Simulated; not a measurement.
Method: DFT PBE, scalar-relativistic, plane waves, PAW, and for the lanthanide a 4f-in-core norm-conserving potential. Settings: cutoff 690 eV, Γ-centred meshes spaced at most about 0.3 Å⁻¹, and about 0.25 Å⁻¹ or finer for metals (2π included), Gaussian smearing. No spin polarisation.

These are static total energies at zero pressure.

Question: Order these relaxed structures of Tm3BF by energy, lowest first, with the energy over the lowest of them.
1.

```
Tm B F
1.0
     4.92003    0.00000    0.00000
     0.00000    4.92003    0.00000
     0.00000    0.00000    5.03941
Tm B F
3 1 1
Cartesian
  2.4600 0.0000 0.0000
  2.4600 2.4600 2.5197
  0.0000 2.4600 0.0000
  2.4600 2.4600 0.0000
  0.0000 0.0000 0.0000
```

2.

```
Tm B F
1.0
     4.93196    0.00000    0.00000
     0.00000    4.93196    0.00000
     0.00000    0.00000    4.93196
Tm B F
3 1 1
Direct
  0.00000 0.50000 0.50000
  0.50000 0.00000 0.50000
  0.50000 0.50000 0.00000
  0.50000 0.50000 0.50000
  0.00000 0.00000 0.00000
```

Answer: 1 (0 meV/atom), 2 (528 meV/atom). Forms: cell 1 P4/mmm; cell 2 antiperovskite type, Pm-3m. Counting B or Tm atoms around F (for each partner element, those within 1.25 times its shortest distance or 1.15 times the sum of covalent radii, where it is the nearest in units of that sum or under 1.3; the shortest distance is added where it exceeds 1.18 times the sum of covalent radii): cell 1 has F 4; cell 2 has F 12 from 3.5 Å. Both come from invented guesses. Shaken at random and relaxed again, cell 1 came back.

Cells without such a test can be saddle points. Some structure types and database cells were kept out of the candidates from the start, so a known form may be missing.

The lanthanide is trivalent by construction, without f bands, f moments or other valences.
